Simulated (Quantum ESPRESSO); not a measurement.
**ZrB: zone-centre phonons under several settings**

```
Zr B
1.0
     3.30629    0.00000    0.00000
     0.00000    3.35484    0.00000
     0.00000    0.00000    2.94334
Zr B
1 1
Direct
  0.00000 0.50000 0.14302
  0.50000 0.00000 0.76847
```

The cell was built by a generator and needn't be a form met in nature.

All runs used Quantum ESPRESSO 7.5; k mesh 8 × 8 × 9; relaxed cell; no spin polarisation; cutoff 612 eV; occupations cold, width 0.2 eV.

```csv
level,potentials,volume (Å³/atom),pressure (GPa),lowest optical mode without the field (cm⁻¹),highest optical mode without the field (cm⁻¹)
LDA,GBRV 1.5 LDA,?,0.0,?,?
PBEsol,GBRV 1.5 PBEsol,13.31,0.0,280,395
WC,GBRV 1.5 PBE,13.37,0.1,271,390
BLYP,GBRV 1.5 PBE,14.31,0.0,183,326
```

Task: What stands in the row left open?

Result: Volume 13.05 Å³/atom; lowest optical mode without the field 284 cm⁻¹; highest optical mode without the field 403 cm⁻¹.

Caveats: the mesh is thin for the phonons of a metal; the cell relaxed to another space group than the one typed; the volume moved by over 15 % at a fixed basis, so the end points are rough (some runs); the potentials were made for another functional, which shifts forces and pressure (some runs).

For the row left open. Caveat: the mesh is thin for the phonons of a metal; the volume moved by over 15 % at a fixed basis, so the end points are rough; the cell relaxed to another space group than the one typed.

Wall time of the runs: LDA phonon run, 2.4 min; PBEsol phonon run, 2.5 min; WC phonon run, 2.5 min; BLYP phonon run, 3.2 min. They ran on 4 MPI ranks of Arm Neoverse V2. This isn't a like-for-like benchmark. The hosts were shared with other jobs.
